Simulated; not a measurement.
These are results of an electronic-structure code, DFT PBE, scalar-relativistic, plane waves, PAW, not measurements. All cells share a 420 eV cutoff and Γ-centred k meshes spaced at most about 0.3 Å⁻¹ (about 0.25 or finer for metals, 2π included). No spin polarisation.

All energies are static (0 K, no zero-point motion).

Task: Which of these relaxed structures of Be2ZnSe3 is the lowest in energy?
A.

```
Be Zn Se
1.0
     3.46980    0.00000    0.00000
     0.00000    3.46980    0.00000
     0.00000    0.00000   11.95410
Be Zn Se
2 1 3
Direct
  0.00000 0.50000 0.56717
  0.50000 0.00000 0.43283
  0.00000 0.00000 0.00000
  0.00000 0.50000 0.38301
  0.50000 0.00000 0.61699
  0.50000 0.50000 0.00000
```

B.

```
Be Zn Se
1.0
     7.17256    0.00000    0.00000
    -3.58628    6.21162    0.00000
     0.00000    0.00000    2.96145
Be Zn Se
2 1 3
Direct
  0.66667 0.33333 0.73376
  0.33333 0.66667 0.73376
  0.00000 0.00000 0.92725
  0.00000 0.50000 0.92508
  0.50000 0.00000 0.92508
  0.50000 0.50000 0.92508
```

Result: A. The other, B, lies 0.34 eV/atom higher. Forms: A P-4m2; B P6mm. Counting Se atoms around Be and Zn (those within 1.25 times the shortest such distance or 1.15 times the sum of covalent radii; a plus sign parts nearer from farther groups; the shortest distance is added where it is long for a bond): A has Be 1+4, Zn 4; B has Be 3, Zn 6 from 3.6 Å. Both come from invented guesses. The lowest form computed isn't among them: it has space group P1 (No. 1), 20.1 Å³/atom and lies 0.31 eV/atom below the best shown.

No dispersion correction is applied, so the spacing and binding between layers, chains or molecules are poorly described (P-4m2), and this can change margins and order among such cells. Cells relaxed within their symmetry can be saddle points. Some candidate types were left out of the draw beforehand, so a known form may be missing.
